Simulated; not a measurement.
Theory: DFT PBE, scalar-relativistic, plane waves, PAW. All cells share a 420 eV cutoff and Γ-centred k meshes spaced about 0.3 Å⁻¹ or finer (0.25 for metals, 2π included). No spin polarisation.

Temperature and zero-point effects are left out.

Compare these two cells of Zr₂Pb₂O₃, each relaxed at this level.

A.

```
CELL_PARAMETERS angstrom
3.15902 0.00000 0.00000
0.00000 3.15902 0.00000
0.00000 0.00000 13.14524
ATOMIC_POSITIONS crystal
Zr 0.00000 0.00000 0.85281
Zr 0.00000 0.00000 0.14719
Pb 0.50000 0.50000 0.62174
Pb 0.50000 0.50000 0.37826
O 0.00000 0.00000 0.00000
O 0.50000 0.50000 0.85191
O 0.50000 0.50000 0.14809
```

B.

```
CELL_PARAMETERS angstrom
-4.41745 4.41745 4.41745
4.41745 -4.41745 4.41745
4.41745 4.41745 -4.41745
ATOMIC_POSITIONS crystal
Zr 0.42960 0.42960 0.42960
Zr 0.07040 0.50000 0.00000
Zr 0.00000 0.07040 0.50000
Zr 0.50000 0.00000 0.07040
Pb 0.50000 0.00000 0.65011
Pb 0.65011 0.50000 0.00000
Pb 0.00000 0.65011 0.50000
Pb 0.84989 0.84989 0.84989
O 0.25000 0.50004 0.25004
O 0.50004 0.25004 0.25000
O 0.99996 0.24996 0.75000
O 0.75000 0.99996 0.24996
O 0.25004 0.25000 0.50004
O 0.24996 0.75000 0.99996
```

Question: Which is lower in energy, and by how much?

Answer: A is lower, by 86 meV/atom. A has space group P4/mmm (No. 123), 18.7 Å³/atom and no gap on its mesh; B has space group I2_13 (No. 199), 24.6 Å³/atom and no gap. Counting O atoms around Pb and Zr (those within 1.25 times the shortest such distance or 1.15 times the sum of covalent radii; a plus sign parts nearer from farther groups; the shortest distance is added where it exceeds 1.18 times the sum of covalent radii), A has Zr 1+4, Pb 1 from 3.0 Å and B has Zr 3, Pb 3+3 from 3.3 Å. The denser one is the lower, and pressure would at first widen the difference. Both come from trial cells of a structure search, whose lowest cell (P-3m1, 20.1 Å³/atom) lies 23 meV/atom below the lower of the two.

Spin–orbit coupling, which can matter for Pb, is left out. The zero gap of I2_13 may come from the functional, which often closes small gaps, or the cell may be a true semimetal. Trial moments fell under 0.15 μB along the way in P4/mmm and I2_13; another start might hold them. Cells relaxed within their symmetry can be saddle points. Some candidate types were left out of the draw beforehand, so a known form may be missing.

The preference for A by 86 meV/atom probably comes mainly from the Zr–O framework. Zirconium is strongly oxophilic and large enough to favour high coordination. A gives it five oxygen neighbours in double Zr–O sheets, while B leaves it with three in an open network of two-coordinate oxygen.

Lead hardly competes for oxygen in either cell: its nearest contacts, from 3.0 Å in A and 3.3 Å in B, are too long for normal Pb–O bonds. Neither cell is therefore a conventional lead(II) oxide. With oxygen held by the more electropositive zirconium, the electron count suggests lead that is near neutral or somewhat anionic. In A it forms a square double layer with Pb–Pb contacts shorter than in the elemental metal, so Pb 6p states probably contribute to the metallic character.

The ordering of the two cells doesn't make A the ground state, since the P-3m1 cell lies lower, and it leaves open whether this composition would survive separation into zirconium oxides and lead-rich phases.

Wall times with 7 to 14 atoms in the input, where recorded: PBE single point (2 runs), 58 s to 2.5 min each; PBE cell relaxation (3 runs), 62 s to 6.7 min each. They ran on one thread of Intel Xeon at 2.5 GHz (Skylake/Cascade Lake). Launch command: `dft run input.yaml --threads 1 --pin off --max-ram 2560MiB --backend cpu --events-out ev --progress --plain --runs-dir out`. The times give a sense of scale, and aren't a controlled comparison. The hosts were shared, and the program was a development build.
